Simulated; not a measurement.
A relaxed cell of ZrF3 is given with its symmetry left out. The cell was found from a structure generator's guess, not taken from experiment.

Computed with DFT PBE, scalar-relativistic, plane waves, PAW. Cutoff 420 eV, Γ-centred mesh, Gaussian smearing, collinear spin.

```cif
data_structure
_symmetry_space_group_name_H-M 'P 1'
_symmetry_Int_Tables_number 1
_cell_length_a 4.2505
_cell_length_b 4.2505
_cell_length_c 4.2505
_cell_angle_alpha 132.027
_cell_angle_beta 84.900
_cell_angle_gamma 114.797
_cell_volume 49.64
loop_
_atom_site_label
_atom_site_type_symbol
_atom_site_fract_x
_atom_site_fract_y
_atom_site_fract_z
_atom_site_occupancy
Zr1 Zr 0.33166 0.83166 0.50000 1
F1 F 0.07378 0.07378 0.00000 1
F2 F 0.34621 0.54722 0.79899 1
F3 F 0.74823 0.54722 0.20101 1
```

The zero of energy is the elements' standard structures at the same level (F₂ as a molecule); no fitted shifts are applied.

(1) What space group does it have?

(2) What is its formation energy per atom?

(3) Is it a metal?

(4) Which magnetic moments does it keep?

## Answers

(1) Imm2 (No. 44). Conventional cell: a = 3.456 Å, b = 6.273 Å, c = 4.580 Å. Zr has 2 F at 2.09 Å and 6 F at 2.28–2.36 Å; F on a site of symmetry mm2 has 2 Zr at 2.09 Å, 6 F at 2.51–2.55 Å and 2 F at 2.72 Å; F on a site of symmetry m has 3 Zr at 2.28–2.36 Å, 4 F at 2.51–2.55 Å, 1 F at 2.72 Å and 4 F at 2.93 Å.

(2) −3.157 eV/atom. It lies below the elements, which doesn't yet make it stable against other compounds or structures.

(3) No, the gap on the 16×16×16 mesh is 0.40 eV.

(4) 0.25 μB per atom net, the space between the atoms included; by site: Zr 0.4 μB.

The last run used collinear spin, a 16×16×16 mesh for its 4-atom cell and Gaussian smearing of 0.10 eV. Kohn–Sham gaps at this level usually fall short of measured ones. Another magnetic order may lie lower. A structure relaxed within its symmetry needn't be a true minimum.

Wall time of the runs with 4 atoms in the input, where recorded: PBE single point (2 runs), 2.5 to 7 s each; PBE cell relaxation (2 runs), 49 s to 14 min each. They ran on one thread of Intel Xeon 6975P-C (Granite Rapids). Launch command: `dft run input.yaml --threads 1 --pin off --max-ram 2560MiB --backend cpu --events-out ev --progress --plain --runs-dir out`. The times give a sense of scale, and aren't a controlled comparison. The hosts were shared with other jobs. The program was a development build.
